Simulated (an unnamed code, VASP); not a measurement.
# Mn in VASP and in the unnamed code

File INCAR:

```
PREC = Accurate
ENCUT = 600
EDIFF = 1E-7
ISMEAR = -1
SIGMA = 0.1
LREAL = False
LASPH = True
NELM = 60
ALGO = Normal
ISIF = 3
LWAVE = False
LCHARG = False
GGA = B5
ALDAX = 1.0
AGGAX = 1.0
AGGAC = 1.0
ALDAC = 0.0
IBRION = 2
NSW = 80
EDIFFG = -0.01
```

KPOINTS

```
Automatic mesh
0
Gamma
  15 15 15
```

File POSCAR:

```
Mn
1.0
   -1.4321439648      1.4321439648      1.4321439648
    1.4321439648     -1.4321439648      1.4321439648
    1.4321439648      1.4321439648     -1.4321439648
Mn
1
Direct
    0.0000000000      0.0000000000      0.0000000000
```

Input for the unnamed code:

```yaml
crystal:
  lattice:
    - [-1.4321439648, 1.4321439648, 1.4321439648]
    - [1.4321439648, -1.4321439648, 1.4321439648]
    - [1.4321439648, 1.4321439648, -1.4321439648]
  atoms:
    - { symbol: Mn, position: [0.0, 0.0, 0.0] }
hamiltonian:
  xc: blyp
  pseudopotentials:
    kind: paw
    paw:
      Mn: "pseudopotentials/Mn.paw"
basis:
  ecutwfc: 420
  fft_grid_basis: typed
kpoints:
  mp_grid: { grid: [15, 15, 15], shift: [0, 0, 0] }
magnetization:
  spin_polarized: false
scf:
  occupations: { method: fermi_dirac, width: 0.1 }
relax:
  max_steps: 60
  f_tol: 0.01
  cell: {}
```

The cell was built by a generator and needn't be a form met in nature.

Alike in both runs: task relaxation of cell and atoms; functional BLYP; k mesh 15 × 15 × 15; occupations fermi-dirac, width 0.1 eV; no spin polarisation.

|  | VASP | unnamed code |
| --- | --- | --- |
| version | VASP 6.6.1 | unnamed code |
| potentials or method | VASP PAW PBE potentials, release 64 (Mn_pv) | plane waves (420 eV) with PAW, scalar-relativistic |
| plane-wave cutoff (eV) | 600 | 420 |
| valence electrons in the cell | 13 | 15 |

```tsv
	VASP	unnamed code	unnamed code less VASP
relaxed volume (Å³/atom)	11.21	11.21	+0.005
relaxed cell length with the largest relative difference (Å)	2.442	2.442	+0.0003
energy change over the relaxation (meV/atom)	-18	-18	+0.1
```

The two sets of potentials don't hold the same shells in valence.

Caveats: the PAW data sets were made with another functional, which shifts forces and pressure a little (VASP); the run has no spin polarisation. Spin polarisation is off, so any magnetic state and its effect on volume and gap are missing.

Run times:

- unnamed code: 3.7 s of wall time on 2 threads of an Arm Neoverse V1.

Each run was timed once on a host shared with other jobs, which can slow it. The unnamed code's time covers its whole relaxation, of 5 steps. The unnamed code was a development build. These times show the scale of the cost.
